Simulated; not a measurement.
**Si started on a Cs site and a F vacancy, 5.50 Å apart on the ideal sites in cubic perovskite CsCaF3, 39 atoms, charge 0**

Theory: DFT, PBEsol, PAW, plane waves.

Command:

```sh
dft run in.yaml --threads 8 --pin off --max-ram 13300MiB --runs-dir r --events-out ev --progress --plain
```

The input less its lattice and atoms:

```yaml
crystal:
  symmetry: { detect: false }
kpoints:
  mp_grid: { grid: [1, 1, 1], shift: [0.25, 0.25, 0.25] }
hamiltonian:
  xc: pbesol
scf:
  occupations: { method: fermi_dirac, width: 0.01 }
relax:
  f_tol: 0.03
  max_steps: 80
  escape_saddle: false
  adjacent_minimum: "off"
output:
  forces: true
  eigenvalues: true
  populations: true
```

Start:

```
Cs Si Ca F
1.0
     8.98883    0.00000    0.00000
     0.00000    8.98883    0.00000
     0.00000    0.00000    8.98883
Cs Si Ca F
7 1 8 23
Direct
  0.99901 0.00031 0.99876
  0.00001 0.99823 0.49854
  0.00007 0.49955 0.99644
  0.99538 0.49635 0.50104
  0.49807 0.00052 0.99865
  0.49948 0.99961 0.50123
  0.49969 0.49965 0.99949
  0.50138 0.49952 0.49855
  0.25111 0.24988 0.24471
  0.24833 0.25259 0.74800
  0.25159 0.74661 0.24789
  0.25026 0.75141 0.74927
  0.75095 0.24771 0.24898
  0.74644 0.25005 0.74995
  0.75110 0.74722 0.25065
  0.74891 0.75252 0.75099
  0.25050 0.25394 0.50034
  0.24728 0.75053 0.00377
  0.25054 0.74974 0.49459
  0.75078 0.25269 0.99866
  0.74875 0.24466 0.50483
  0.75189 0.75178 0.00118
  0.74906 0.74885 0.50227
  0.99472 0.25027 0.24702
  0.99910 0.24711 0.74652
  0.99860 0.74842 0.25028
  0.00310 0.74887 0.75011
  0.50204 0.24946 0.24905
  0.49846 0.24766 0.74711
  0.49866 0.75138 0.24756
  0.50002 0.74823 0.74909
  0.25122 0.99945 0.25141
  0.24839 0.99828 0.74874
  0.24854 0.49709 0.24703
  0.24819 0.49898 0.75027
  0.74958 0.99916 0.24814
  0.74735 0.99772 0.74661
  0.74909 0.49939 0.25112
  0.74903 0.49726 0.75067
```

Steps:

```csv
step,energy less the first (eV),largest force component (eV/Å)
start,0.000,1.378
1,-0.821,0.857
2,-0.968,0.803
3,-1.165,0.460
4,-1.275,0.118
5,-1.310,0.082
6,-1.343,0.064
7,-1.387,0.163
8,-1.494,0.371
9,-1.691,0.401
10,-1.912,0.346
11,-2.099,0.176
12,-2.208,0.234
13,-2.276,0.125
14,-2.320,0.121
15,-2.321,0.282
16,-2.336,0.043
17,-2.336,0.043
18,-2.338,0.030
```

A structure on the way, about -1.69 eV from the start:

```xyz
39
Lattice="8.9888 0.0000 0.0000 0.0000 8.9888 0.0000 0.0000 0.0000 8.9888" Properties=species:S:1:pos:R:3 pbc="T T T"
Cs    8.9673    8.9636    0.0024
Cs    8.8835    8.8280    4.4540
Cs    8.9574    4.5608    0.0085
Cs    8.8864    4.5488    4.4954
Cs    4.5518    8.9397    8.9835
Cs    4.5006    8.8552    4.4843
Cs    4.5911    4.6123    8.9492
Si    4.5436    3.9471    4.7823
Ca    2.3824    2.3724    2.5591
Ca    2.2657    2.2714    6.4682
Ca    2.2891    6.6963    2.2186
Ca    2.2961    6.7208    6.7331
Ca    6.6873    2.2915    2.2079
Ca    6.7361    2.3078    6.7506
Ca    6.7241    6.7307    2.2588
Ca    6.7015    6.7019    6.6788
F     1.7151    1.7913    4.5003
F     2.2287    6.7833    8.9694
F     2.4241    6.3947    4.4793
F     6.7774    2.2294    8.9716
F     6.1712    2.6049    4.4896
F     6.8012    6.8088    8.9819
F     6.8569    6.8697    4.4711
F     0.0334    2.3189    2.1939
F     0.0399    2.2738    6.8514
F     0.0242    6.7210    2.2994
F     0.0342    6.7677    6.6630
F     4.4630    2.1970    1.8219
F     4.4631    2.3673    6.8070
F     4.5086    6.7436    2.1818
F     4.5042    6.9744    6.9090
F     2.3131    0.0435    2.1900
F     2.2763    0.0454    6.8441
F     2.2102    4.4568    1.8584
F     2.3118    4.4458    6.8673
F     6.7252    0.0365    2.3166
F     6.7590    0.0512    6.6404
F     6.7172    4.5043    2.2076
F     6.9974    4.5060    6.9420
```

End:

```xyz
39
Lattice="8.9888 0.0000 0.0000 0.0000 8.9888 0.0000 0.0000 0.0000 8.9888" Properties=species:S:1:pos:R:3 pbc="T T T"
Cs    0.0107    8.9117    0.0344
Cs    8.9288    8.7930    4.4419
Cs    0.0780    4.5674    0.0595
Cs    8.8697    4.7272    4.4363
Cs    4.5401    8.9394    8.9767
Cs    4.5430    8.7218    4.4725
Cs    4.5630    4.6090    8.9723
Si    4.6386    3.4569    4.8782
Ca    2.3627    2.3414    2.6657
Ca    2.2357    2.2812    6.3457
Ca    2.2898    6.7436    2.2517
Ca    2.2989    6.7178    6.7281
Ca    6.7262    2.2545    2.1315
Ca    6.9384    2.2731    6.7997
Ca    6.7148    6.7079    2.2350
Ca    6.7339    6.6780    6.7068
F     1.1733    2.2579    4.4985
F     2.2462    6.8023    8.9837
F     2.1545    6.8114    4.4913
F     6.6645    2.1451    8.9352
F     6.1424    2.3071    4.4888
F     6.7664    6.8057    8.9727
F     6.8271    6.8436    4.4687
F     0.0263    2.2387    1.9994
F     0.1386    2.1796    7.0975
F     0.0105    6.7659    2.2272
F     0.0355    6.8025    6.7249
F     4.4508    2.2565    1.8301
F     4.5935    2.5300    6.6074
F     4.5035    6.8429    2.0968
F     4.5167    6.8754    6.8806
F     2.2915    0.0813    2.2838
F     2.3910    0.0895    6.7511
F     2.2264    4.4886    2.1066
F     2.2481    4.4363    6.8990
F     6.7471    0.0126    2.2895
F     6.7698    0.0362    6.6487
F     6.8370    4.4749    2.1076
F     7.1086    4.4755    6.9664
```

Self-consistency was reached.

Time: 100 s of wall time on 8 threads of a Platinum 8259CL processor, on a host shared with other runs; peak host memory 1.3 GiB.

Task: How much energy did the relaxation gain, and which atom moved most?

Result: 2.34 eV in 18 steps, from a start with small random displacements (the gain also holds any tilting of the ideal host); atom 8 (Si) moved 1.11 Å, the median atom 0.16 Å (drift of the whole cell removed).

The one k point has no symmetry partners, which can distort the end along one axis.

Hardware: 8 threads of Intel Xeon Platinum 8259CL. The machine was shared with other jobs. The program was a development build.
